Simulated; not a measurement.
Recipe of this trial structure of Mg4Se: species swapped into a database cell of Sn4Au (Ccce, No. 68), with Mg on the Sn sites and Se on the Au sites. Its size is a rough estimate.

```xyz
10
Lattice="2.9193 -5.3791 0.0000 2.9193 5.3791 0.0000 0.0000 0.0000 5.9044" Properties=species:S:1:pos:R:3 pbc="T T T"
Mg    1.9591   -1.4093    4.9169
Mg    3.8795    1.4093    4.9169
Mg    4.8784   -1.4093    3.9398
Mg    3.8795   -1.4093    0.9876
Mg    4.8784    1.4093    1.9647
Mg    1.9591    1.4093    0.9876
Mg    0.9602   -1.4093    1.9647
Mg    0.9602    1.4093    3.9398
Se    0.0000    0.0000    0.0000
Se    2.9193    0.0000    2.9522
```

These are results of an electronic-structure code, DFT PBE, scalar-relativistic, plane waves, PAW, not measurements. Cutoff 420 eV, Gaussian smearing, Γ-centred meshes. Cell and atoms relax first on a coarse mesh, the cell is then made exact in the group found at 0.06 to 0.08 Å, and last on a converged mesh; the steps can't lower the symmetry of their start. No spin polarisation.

A guess keeps its type if space group and coordination stay and the shape of the cell changes little (axis ratios within about 15 %, angles within 6°); the volume may change.

**Question.** Does this structure survive the relaxation?

**Answer.** It keeps its type. The symmetry stays Ccce (No. 68). The volume per atom grows by 29.0 %, from 18.5 to 23.9 Å³. The shortest distance goes from 2.60 Å (Mg–Se) to 2.72 Å (Mg–Se). Counting neighbours within 15 % of an atom's shortest distance, the start has Mg 4, Se 8 and the end Mg 4, Se 8.

The last run used a 6×6×6 mesh for its 10-atom cell and Gaussian smearing of 0.10 eV. A structure relaxed within its symmetry needn't be a true minimum. Another cell of the same search, in P-3m1, lies 91 meV/atom lower, so this cell isn't the stable form at this level.

Time and hardware: 3 of the runs behind this (PBE cell relaxation; inputs of 10 atoms) took 22 s to 3.2 min of wall time each, on one thread of Intel Xeon Platinum 8488C (Sapphire Rapids). Launch command: `dft run input.yaml --threads 1 --pin off --max-ram 2560MiB --backend cpu --events-out ev --progress --plain --runs-dir out`. The hosts were shared with other jobs. The program was a development build.
